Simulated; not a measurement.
Course of a relaxation: B

A trial structure of B was built thus: 4-, 5-connected net of one element (C2/m, No. 12). Its size is a rough estimate.

```cif
data_structure
_symmetry_space_group_name_H-M 'P 1'
_symmetry_Int_Tables_number 1
_cell_length_a 2.8961
_cell_length_b 2.8961
_cell_length_c 3.8004
_cell_angle_alpha 105.299
_cell_angle_beta 105.299
_cell_angle_gamma 70.553
_cell_volume 28.45
loop_
_atom_site_label
_atom_site_type_symbol
_atom_site_fract_x
_atom_site_fract_y
_atom_site_fract_z
_atom_site_occupancy
B1 B 0.50000 0.50000 0.00000 1
B2 B 0.15750 0.15750 0.65500 1
B3 B 0.84250 0.84250 0.34500 1
B4 B 0.66370 0.66370 0.67500 1
B5 B 0.33630 0.33630 0.32500 1
```

Computed with an electronic-structure code, DFT PBE, scalar-relativistic, plane waves, PAW. Cutoff 420 eV, Gaussian smearing, Γ-centred meshes. Cell and atoms relax first on a coarse mesh and then on a finer one. In between, the cell is made exact in the group found at 0.06 Å. In metals the finer mesh still leaves noise of several meV/atom or more. The steps can't lower the symmetry of their start. No spin polarisation.

Steps on the 6×6×6 mesh (5 atoms, 25 steps). The free energy counts from the last step; some steps are skipped; the plane-wave basis is renewed at times, which shifts energy and pressure.

| step | ΔF (meV/atom) | V (Å³/atom) | P (GPa) | largest force component (eV/Å) |
| --- | --- | --- | --- | --- |
| 1 | 1220.1 | 5.69 | 87.69 | 2.605 |
| 3 | 744.5 | 6.84 | 17.71 | 1.616 |
| 5 | 493.7 | 7.58 | -8.07 | 0.976 |
| 7 | 324.2 | 7.55 | -2.03 | 2.338 |
| 8 | 171.7 | 7.34 | -0.41 | 1.307 |
| 10 | 58.2 | 7.24 | 1.39 | 0.260 |
| 12 | 51.5 | 7.26 | 0.60 | 0.135 |
| 14 | 46.3 | 7.24 | 0.35 | 0.140 |
| 16 | 45.8 | 7.21 | -0.52 | 0.160 |
| 18 | 44.9 | 7.21 | -0.10 | 0.011 |
| 19 | 44.9 | 7.21 | 0.01 | 0.005 |
| 21 | 0.6 | 7.35 | -0.73 | 0.080 |
| 23 | 0.3 | 7.32 | -0.01 | 0.041 |
| 25 | 0.0 | 7.32 | 0.07 | 0.012 |

The relaxed structure, after a last relaxation on the converged mesh:

```cif
data_structure
_symmetry_space_group_name_H-M 'P 1'
_symmetry_Int_Tables_number 1
_cell_length_a 3.3252
_cell_length_b 3.3252
_cell_length_c 4.3765
_cell_angle_alpha 100.748
_cell_angle_beta 100.748
_cell_angle_gamma 50.810
_cell_volume 36.70
loop_
_atom_site_label
_atom_site_type_symbol
_atom_site_fract_x
_atom_site_fract_y
_atom_site_fract_z
_atom_site_occupancy
B1 B 0.50000 0.50000 0.00000 1
B2 B 0.29005 0.29005 0.65242 1
B3 B 0.70995 0.70995 0.34758 1
B4 B 0.60800 0.60800 0.68555 1
B5 B 0.39200 0.39200 0.31445 1
```

The symmetry stays C2/m (No. 12). The volume per atom grows by 29.0 %, from 5.7 to 7.3 Å³. The shortest distance goes from 1.57 Å (B–B) to 1.64 Å (B–B). The energy falls by about 1.2 eV/atom (the start's value is from the coarse mesh). The end is written in a standard setting, so origin, axes and order of atoms can differ from the start's. Around B on a site of symmetry 2/m lie 2 B at 1.64 Å and 2 B at 1.76 Å; B on a site of symmetry m is surrounded by 7 B at 1.71–1.94 Å; B on a second site of symmetry m has 2 B at 1.64–1.71 Å and 4 B at 1.82–1.89 Å.

| Item | Value |
| --- | --- |
| Volume per atom | 7.34 Å³ |
| Density | 2.45 g/cm³ |
| Energy over the standard state | +0.37 eV/atom |
| Gap on the 14×14×10 mesh of the 5-atom cell | 0 eV (a metal) |

Energies count from the standard state of B at the same level.

The last run used Gaussian smearing of 0.10 eV. A structure relaxed within its symmetry needn't be a true minimum. In all, the 3 runs took 3.2 min on 1 thread of Intel(R) Xeon(R) Platinum 8259CL CPU @ 2.50GHz (Skylake/Cascade Lake), with other jobs on the host.
